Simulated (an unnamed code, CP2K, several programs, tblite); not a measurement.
Energy against volume for an ordered 4-atom cell of ZnSiP₂ on the zincblende lattice (P-4m2), at fixed shape and fractional coordinates, computed by several methods (PBE and r2SCAN, where shown, with plane waves in the unnamed code); the cell shown is that of r2SCAN. With free coordinates or axes held, a curve is too stiff, and on another method's shape its minimum isn't the method's own volume. It is tetragonal, P-4m2 (No. 115); a = 3.722 Å, c = 5.448 Å in the conventional setting, 18.87 Å³ an atom. Zn has 4 P at 2.33 Å; P has 2 Si at 2.28 Å and 2 Zn at 2.33 Å; Si has 4 P at 2.28 Å. (Calculated; spin-unpolarised; the phase may be known or hypothetical.) Energies count from each curve's lowest point; fits are third-order Birch-Murnaghan.

```cif
data_structure
_symmetry_space_group_name_H-M 'P 1'
_symmetry_Int_Tables_number 1
_cell_length_a 3.7218
_cell_length_b 3.7218
_cell_length_c 5.4480
_cell_angle_alpha 90.000
_cell_angle_beta 90.000
_cell_angle_gamma 90.000
_cell_volume 75.47
loop_
_atom_site_label
_atom_site_type_symbol
_atom_site_fract_x
_atom_site_fract_y
_atom_site_fract_z
_atom_site_occupancy
Zn1 Zn 0.00000 0.00000 0.00000 1
P1 P 0.00000 0.50000 0.25772 1
Si1 Si 0.50000 0.50000 0.50000 1
P2 P 0.50000 0.00000 0.74228 1
```

GFN2-xTB (tblite), on the shape of the cell shown, as a cluster of 72 atoms at the zone centre:

| V (Å³/atom) | E (meV/atom) |
| --- | --- |
| 16.602 | 179.96 |
| 17.734 | 70.73 |
| 18.866 | 16.42 |
| 19.998 | 0.00 |
| 21.130 | 9.50 |

V₀ = 20.08 Å³ an atom and B₀ = 63 GPa.

light PBE (260 eV and a coarse mesh), on the shape of the cell shown:
```csv
V (Å³/atom),E (meV/atom)
17.357,74.20
18.112,18.63
18.866,4.13
19.621,0.00
20.376,13.83
21.130,32.56
```
The points scatter about the fit by more than 0.3 meV an atom, since at so low a cutoff the number of plane waves jumps with the volume, so no fit is quoted.

r2SCAN, on the shape of its own relaxed cell:
```
V (Å³/atom)  E (meV/atom)
     17.734         22.54
     18.300          5.32
     18.866          0.00
     19.432          4.78
     19.998         18.16
```
V₀ = 18.87 Å³ an atom and B₀ = 95 GPa.

Task: GFN1-xTB (tblite), on the shape of the cell shown, as a cluster of 72 atoms at the zone centre, gives
```
V (Å³/atom)  E (meV/atom)
     16.602        249.72
     17.734        104.82
     18.866         28.14
     19.998          0.00
     21.130          6.92
```
What equilibrium volume and bulk modulus follow?

Result: V₀ = 20.29 Å³ an atom and B₀ = 81 GPa.

PBE/DZVP (CP2K), on the shape of the cell shown:

| V (Å³/atom) | E (meV/atom) |
| --- | --- |
| 16.602 | 136.74 |
| 17.734 | 40.12 |
| 18.866 | 0.00 |
| 19.998 | 0.98 |
| 21.130 | 32.79 |

V₀ = 19.38 Å³ an atom and B₀ = 87 GPa.

Wall-clock times, where recorded: PBE single point in the unnamed code (6 runs, 4 atoms), 0.7 to 0.96 s each on 2 threads; r2SCAN single point in the unnamed code (5 runs, 4 atoms), 5.9 to 7.1 s each on 2 threads. They ran on Arm Neoverse V1. The hosts were shared, so the times are rough. The unnamed code was a development build.
